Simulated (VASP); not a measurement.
# BaTe, relaxation of the cell: which settings are enough?

BaTe, Fm-3m (no. 225), 2 atoms in the cell. RevPBE; PAW potentials Ba_sv, Te (PBE set). VASP 6.6.1. The cell is changed on purpose: volume scaled by 1.02.

Wanted: cell volume within 1 %; lattice lengths within 0.4 %; shortest distances from each atom, periodic images included within 0.02 Å.

What the run is for: cell.

Caution: several EDIFFG values stop at the same step here, so the series hardly tests them.

The series start from Plane-wave cutoff (eV): 280; k-point mesh: 5 × 5 × 5; Relaxation passes: 2; Ionic threshold (EDIFFG): -0.005; Precision mode (PREC): Accurate; Relaxation algorithm: IBRION=2 POTIM=0.5; Electronic threshold (eV): 1e-6. Each series keeps the choices made before it, and each single choice may use up half of a tolerance. Times cover all steps of a run.

## Plane-wave cutoff (eV)

| Plane-wave cutoff (eV) | Cell volume (Å³) | Lattice lengths, largest deviation against the largest value | Shortest distances from each atom, periodic images included, largest deviation (Å) | Time (s) |
|---|---|---|---|---|
| 180 | 91.65 | 0.13 % | 0.005 | 16 |
| 210 | 91.74 | 0.093 % | 0.003 | 16 |
| 240 | 91.77 | 0.085 % | 0.003 | 20 |
| 280 | 91.93 | 0.027 % | 0.001 | 21 |
| 320 | 91.99 | 0.0026 % | 0.000 | 26 |
| 390 | 91.97 | 0.011 % | 0.000 | 35 |
| 490 | 92.03 | 0.01 % | 0.000 | 40 |
| 650 (reference) | 92 | 0 % | 0.000 | 56 |

Chosen: 180, the loosest value from which every tighter one stays within half of the tolerance.

## k-point mesh

| k-point mesh | Cell volume (Å³) | Lattice lengths, largest deviation against the largest value | Shortest distances from each atom, periodic images included, largest deviation (Å) | Time (s) |
|---|---|---|---|---|
| 3 × 3 × 3 | 92.3 | 0.24 % | 0.009 | 14 |
| 4 × 4 × 4 | 91.76 | 0.052 % | 0.002 | 16 |
| 5 × 5 × 5 | 91.65 | 0.011 % | 0.000 | 16 |
| 6 × 6 × 6 | 91.63 | 0.0022 % | 0.000 | 21 |
| 7 × 7 × 7 (reference) | 91.62 | 0 % | 0.000 | 23 |

Chosen: 4 × 4 × 4.

## Relaxation passes

| Relaxation passes | Cell volume (Å³) | Lattice lengths, largest deviation against the largest value | Shortest distances from each atom, periodic images included, largest deviation (Å) | Time (s) |
|---|---|---|---|---|
| 1 | 91.45 | 0.11 % | 0.004 | 12 |
| 2 | 91.76 | 0 % | 0.000 | 16 |
| 3 (reference) | 91.76 | 0 % | 0.000 | 18 |

Chosen: 1.

## Ionic threshold (EDIFFG)

| Ionic threshold (EDIFFG) | Cell volume (Å³) | Lattice lengths, largest deviation against the largest value | Shortest distances from each atom, periodic images included, largest deviation (Å) | Time (s) |
|---|---|---|---|---|
| -0.05 | 91.34 | 0.026 % | 0.001 | 9.7 |
| -0.02 | 91.34 | 0.026 % | 0.001 | 9.6 |
| -0.01 | 91.34 | 0.026 % | 0.001 | 9.8 |
| -0.005 | 91.45 | 0.014 % | 0.001 | 12 |
| -0.002 (reference) | 91.41 | 0 % | 0.000 | 14 |

Chosen: -0.05.

The chosen run and the next tighter one took the same steps, so the threshold itself isn't tested here.

## Precision mode (PREC)

| Precision mode (PREC) | Cell volume (Å³) | Lattice lengths, largest deviation against the largest value | Shortest distances from each atom, periodic images included, largest deviation (Å) | Time (s) |
|---|---|---|---|---|
| Normal | 91.33 | 0.0038 % | 0.000 | 6.6 |
| Accurate (reference) | 91.34 | 0 % | 0.000 | 9.7 |

Chosen: Normal.

## Relaxation algorithm

| Relaxation algorithm | Cell volume (Å³) | Lattice lengths, largest deviation against the largest value | Shortest distances from each atom, periodic images included, largest deviation (Å) | Time (s) |
|---|---|---|---|---|
| IBRION=2 POTIM=0.5 | 91.33 | 0 % | 0.000 | 6.6 |
| IBRION=2 POTIM=0.2 | 91.51 | 0.068 % | 0.002 | 7.9 |
| IBRION=1 POTIM=0.5 | 91.69 | 0.13 % | 0.005 | 6.7 |
| IBRION=1 POTIM=0.2 | 90.86 | 0.17 % | 0.006 | 6.7 |

Chosen: IBRION=2 POTIM=0.5; no other choice that stays within half of the tolerance saves 30 % of the time.

## Electronic threshold (eV)

| Electronic threshold (eV) | Cell volume (Å³) | Lattice lengths, largest deviation against the largest value | Shortest distances from each atom, periodic images included, largest deviation (Å) | Time (s) |
|---|---|---|---|---|
| 0.0001 | 91.3 | 0.0081 % | 0.000 | 5.8 |
| 1e-5 | 91.32 | 0.00059 % | 0.000 | 6.2 |
| 1e-6 | 91.33 | 0.0016 % | 0.000 | 6.6 |
| 1e-7 (reference) | 91.32 | 0 % | 0.000 | 8.4 |

Chosen: 0.0001.

## All choices together

| Input | Cell volume (Å³) | Lattice lengths, largest deviation against the largest value | Shortest distances from each atom, periodic images included, largest deviation (Å) | Time (s) |
|---|---|---|---|---|
| the program's defaults (naive) | 91.87 | 0.028 % | 0.001 | 4.0 |
| chosen settings | 91.3 | 0.24 % | 0.008 | 5.8 |
| reference settings throughout | 91.95 | 0 % | 0.000 | 139 |

The tolerance is met.

Values of the reference run: Lattice lengths: 5.066, 5.066, 5.066 Å; Shortest distances from each atom, periodic images included: 3.582, 3.582, 3.582, 3.582, 3.582, 3.582, 3.582, 3.582 Å.

## The input

INCAR.step1:
```
ALGO = Normal ; EDIFF = 1E-4
EDIFFG = -0.05 ; EFERMI = MIDGAP
ENCUT = 180 ; GGA = RE
GGA_COMPAT = False ; IBRION = 2
ISIF = 3 ; ISMEAR = 0
LASPH = True ; LCHARG = False
LREAL = False ; LWAVE = False
NELM = 120 ; NELMIN = 4
NSW = 80 ; POTIM = 0.5
PREC = Normal ; SIGMA = 0.03
```

INCAR.step2, as INCAR.step1 but for:
```
- EDIFFG = -0.05
- IBRION = 2
- ISIF = 3
- NELMIN = 4
- NSW = 80
- POTIM = 0.5
+ ISIF = 2
```

KPOINTS:
```
Automatic mesh
0
Gamma
  4 4 4
  0 0 0
```

POSCAR.step1:
```
BaTe
1.0
    0.0000000000      3.4325834396      3.4325834396
    3.4325834396      0.0000000000      3.4325834396
    3.4325834396      3.4325834396      0.0000000000
Ba Te
1 1
Direct
    0.0000000000      0.0000000000      0.0000000000
    0.5000000000      0.5000000000      0.5000000000
```

Commands (each step's output is kept before the next begins):
```
cat potpaw_PBE.64/Ba_sv/POTCAR potpaw_PBE.64/Te/POTCAR > POTCAR
cp INCAR.step1 INCAR
cp POSCAR.step1 POSCAR
mpirun -np 1 vasp_std > vasp.out
cp CONTCAR POSCAR
cp INCAR.step2 INCAR
mpirun -np 1 vasp_std > vasp.out
```

The naive input happens to agree within the tolerance here, in 4.0 s.

The chosen input took VASP 6.6.1 5.8 s on 1 core (AMD EPYC 9R45 (Zen 5)), a shared host.

## An input that fails: cutoff far too low, on coarse grids (PREC = Low)

It runs to its end, but against the unchanged starting input it is off by 8.9 % in the cell volume, 3.1 % in the lattice lengths, 0.109 Å in the shortest distances from each atom, periodic images included.

Changes against the starting input:
```
(all steps)
- PREC = Accurate
- NELM = 120
- ENCUT = 280
+ PREC = Low
+ NELM = 86
+ ENCUT = 130
```
